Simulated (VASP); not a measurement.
# CH₃Cl: training a force field on the fly

CH₃Cl, molecule in box, 5 atoms in the cell. PBE, machine-learned force field trained on the fly; PAW potentials C, Cl, H (PBE set).

## Input

INCAR.step1:
```
PREC = Normal
ENCUT = 400
EDIFF = 1E-5
LREAL = F
ALGO = Fast
NELMIN = 4
NELM = 100
ISYM = 0
ISMEAR = 0
SIGMA = 0.05
LWAVE = F
LCHARG = F
IBRION = 0
ISIF = 2
TEBEG = 300
POTIM = 0.7
RANDOM_SEED = 141036 0 0
MDALGO = 1
ANDERSEN_PROB = 0.1
NSW = 160
ML_LMLFF = T
ML_MODE = train
ML_CTIFOR = 1E-6
ML_WTSIF = 1E-10
ML_NMDINT = 1
ML_ICRITERIA = 0
```

INCAR.step2:
```
PREC = Normal
ENCUT = 400
EDIFF = 1E-5
LREAL = F
ALGO = Fast
NELMIN = 4
NELM = 100
ISYM = 0
ISMEAR = 0
SIGMA = 0.05
LWAVE = F
LCHARG = F
IBRION = 0
ISIF = 2
TEBEG = 180
POTIM = 0.7
RANDOM_SEED = 404564 0 0
MDALGO = 3
LANGEVIN_GAMMA = 10 10 10
NSW = 2000
TEEND = 375
ML_LMLFF = T
ML_MODE = train
ML_CTIFOR = 0.02
ML_WTSIF = 1E-10
ML_NMDINT = 2
```

INCAR.step3:
```
PREC = Normal
ENCUT = 400
EDIFF = 1E-5
LREAL = F
ALGO = Fast
NELMIN = 4
NELM = 100
ISYM = 0
ISMEAR = 0
SIGMA = 0.05
LWAVE = F
LCHARG = F
ML_LMLFF = T
ML_MODE = refit
ML_WTSIF = 1E-10
```

INCAR.step4:
```
PREC = Normal
ENCUT = 400
ISYM = 0
ISMEAR = 0
SIGMA = 0.05
LWAVE = F
LCHARG = F
ML_LMLFF = T
ML_MODE = run
NWRITE = 2
IBRION = -1
NSW = 0
```

INCAR.step5:
```
PREC = Normal
ENCUT = 400
EDIFF = 1E-5
LREAL = F
ALGO = Fast
NELMIN = 4
NELM = 100
ISYM = 0
ISMEAR = 0
SIGMA = 0.05
LWAVE = F
LCHARG = F
```

INCAR.step6:
```
PREC = Normal
ENCUT = 400
ISYM = 0
ISMEAR = 0
SIGMA = 0.05
LWAVE = F
LCHARG = F
ML_LMLFF = T
ML_MODE = run
NWRITE = 0
IBRION = 2
NSW = 300
EDIFFG = -2E-4
ISIF = 2
```

KPOINTS:
```
k-points
0
Gamma
  1 1 1
```

POSCAR.step1:
```
H3CCl
1.0
    8.5000000000      0.0000000000      0.0000000000
    0.0000000000      8.0000000000      0.0000000000
    0.0000000000      0.0000000000      8.0000000000
C Cl H
1 1 3
Direct
    0.4511058800      0.4822312500      0.4986250000
    0.6382000000      0.4446312500      0.4081500000
    0.4318235300      0.3915562500      0.5978000000
    0.3618000000      0.4688437500      0.4022000000
    0.4495882300      0.6084437500      0.5491000000
```

Commands (each step's output is kept before the next begins):
```
cat potpaw_PBE.64/C/POTCAR potpaw_PBE.64/Cl/POTCAR potpaw_PBE.64/H/POTCAR > POTCAR
cp INCAR.step1 INCAR
cp POSCAR.step1 POSCAR
mpirun -np 4 vasp_gam > vasp.out
cp ML_ABN ../ML_AB
cp CONTCAR POSCAR
cp ../ML_AB ML_AB
cp INCAR.step2 INCAR
mpirun -np 4 vasp_gam > vasp.out
cp ML_ABN ../ML_AB
cp CONTCAR POSCAR
cp ../ML_AB ML_AB
cp INCAR.step3 INCAR
mpirun -np 4 vasp_gam > vasp.out
cp ML_FFN ../ML_FF
cp ../ML_FF ML_FF
rm ML_AB
cp INCAR.step4 INCAR
mpirun -np 4 vasp_gam > vasp.out
cp INCAR.step5 INCAR
mpirun -np 4 vasp_gam > vasp.out
cp INCAR.step6 INCAR
cp POSCAR.step1 POSCAR
mpirun -np 4 vasp_gam > vasp.out
cp CONTCAR ../POSCAR.min
cp CONTCAR POSCAR
cp INCAR.step5 INCAR
mpirun -np 4 vasp_gam > vasp.out
cp INCAR.step4 INCAR
mpirun -np 4 vasp_gam > vasp.out
```

## Result

- Force error of the fit (eV/Å): 0.003
- Energy error of the fit (eV/atom): 0.0000
- DFT steps: 160

The training runs are MD at 180 to 375 K, 1.5 ps in all.

Between the last frame of the training run and the structure relaxed on the force field, the force field gives 0.218 eV and DFT 0.220 eV.

ML_LOGFILE.step1:
```
# STATUS This line describes the overall status of each step.
# STATUS
# STATUS nstep ..... MD time step or input structure counter
# STATUS state ..... One-word description of step action
# STATUS             - "accurate"  (1) : Errors are low, force field is used
# STATUS             - "threshold" (2) : Errors exceeded threshold, structure is sampled from ab initio
# STATUS             - "learning"  (3) : Stored configurations are used for training force field
# STATUS             - "critical"  (4) : Errors are high, ab initio sampling and learning is enforced
# STATUS             - "predict"   (5) : Force field is used in prediction mode only, no error checking
# STATUS             - "predfast"  (6) : Prediction mode only, no error checking, no error estimates
# STATUS             - "interval"  (7) : Errors exceeded threshold, but too close to last sampling (ML_NMDINT)
# STATUS is ........ Integer representation of above one-word description (integer in parenthesis)
# STATUS doabin .... Perform ab initio calculation (T/F)
# STATUS iff ....... Force field available (T/F, False after startup hints to possible convergence problems)
[... 34 lines left out ...]
BEEF                  157   5.44963406E-06   2.88301102E-03   1.33501520E-03   1.00000000E-06   3.45907702E-02   2.20287906E-02
BEEF                  158   5.14364930E-06   2.55786226E-03   1.18416098E-03   1.00000000E-06   3.47287241E-02   2.20387614E-02
BEEF                  159   4.81477402E-06   2.11633925E-03   9.76957094E-04   1.00000000E-06   3.44622464E-02   2.17335442E-02
BEEF                  160   4.69476073E-06   1.79956367E-03   8.35823743E-04   1.00000000E-06   3.41069092E-02   2.15709395E-02
ERR                   157   9.80471632E-05   6.86739167E-03   6.47222201E-01
ERR                   158   9.97795357E-05   6.91221427E-03   6.33354047E-01
ERR                   159   9.66811158E-05   6.87708208E-03   6.36131487E-01
ERR                   160   9.38345608E-05   6.77472165E-03   6.23290470E-01
```

ML_LOGFILE.step2:
```
# STATUS This line describes the overall status of each step.
# STATUS
# STATUS nstep ..... MD time step or input structure counter
# STATUS state ..... One-word description of step action
# STATUS             - "accurate"  (1) : Errors are low, force field is used
# STATUS             - "threshold" (2) : Errors exceeded threshold, structure is sampled from ab initio
# STATUS             - "learning"  (3) : Stored configurations are used for training force field
# STATUS             - "critical"  (4) : Errors are high, ab initio sampling and learning is enforced
# STATUS             - "predict"   (5) : Force field is used in prediction mode only, no error checking
# STATUS             - "predfast"  (6) : Prediction mode only, no error checking, no error estimates
# STATUS             - "interval"  (7) : Errors exceeded threshold, but too close to last sampling (ML_NMDINT)
# STATUS is ........ Integer representation of above one-word description (integer in parenthesis)
# STATUS doabin .... Perform ab initio calculation (T/F)
# STATUS iff ....... Force field available (T/F, False after startup hints to possible convergence problems)
[... 28 lines left out ...]
STATUS               1999  accurate  1      F      T      1999      1999
STATUS               2000  accurate  1      F      T      2000      2000
SPRSC                   0       160       160 C         34        34 Cl        34        34 H         84        83
BEEF                 1997   3.38362560E-05   6.00992293E-03   2.75219818E-03   2.00000000E-02   4.77737703E-02   2.64920893E-02
BEEF                 1998   3.34883848E-05   6.03641300E-03   2.82683564E-03   2.00000000E-02   4.81441999E-02   2.68751844E-02
BEEF                 1999   3.27906826E-05   5.76601815E-03   2.79355176E-03   2.00000000E-02   4.76122257E-02   2.68094025E-02
BEEF                 2000   3.19410770E-05   5.23890102E-03   2.64882825E-03   2.00000000E-02   4.62954447E-02   2.62669649E-02
ERR                     0   9.39343263E-05   6.79518384E-03   6.19058114E-01
```

ML_LOGFILE.step3:
```
# STATUS This line describes the overall status of each step.
# STATUS
# STATUS nstep ..... MD time step or input structure counter
# STATUS state ..... One-word description of step action
# STATUS             - "accurate"  (1) : Errors are low, force field is used
# STATUS             - "threshold" (2) : Errors exceeded threshold, structure is sampled from ab initio
# STATUS             - "learning"  (3) : Stored configurations are used for training force field
# STATUS             - "critical"  (4) : Errors are high, ab initio sampling and learning is enforced
# STATUS             - "predict"   (5) : Force field is used in prediction mode only, no error checking
# STATUS             - "predfast"  (6) : Prediction mode only, no error checking, no error estimates
# STATUS             - "interval"  (7) : Errors exceeded threshold, but too close to last sampling (ML_NMDINT)
# STATUS is ........ Integer representation of above one-word description (integer in parenthesis)
# STATUS doabin .... Perform ab initio calculation (T/F)
# STATUS iff ....... Force field available (T/F, False after startup hints to possible convergence problems)
[... 20 lines left out ...]
# BEEF bee_ave_stress ... Bayesian error estimate of stresses (average) (kB)
# BEEF              nstep       bee_energy    bee_max_force    bee_ave_force        threshold   bee_max_stress   bee_ave_stress
# BEEF                  2                3                4                5                6                7                8
# SPRSC This line shows the results of sparsification regarding the number
# SPRSC of reference structures and local reference configurations.
# SPRSC
STATUS                  0  learning  3      T      F         0         0
STATUS                  1  accurate  1      F      T         1         1
SPRSC                   0       160       160 C         34        34 Cl        34        34 H         83        83
ERR                     0   3.29036759E-05   2.92500739E-03   4.87561663E-01
```

Limits: the nuclei move classically.

VASP 6.6.1 took 162 s on 4 cores (Intel Xeon Platinum 8488C (Sapphire Rapids)), a shared host.
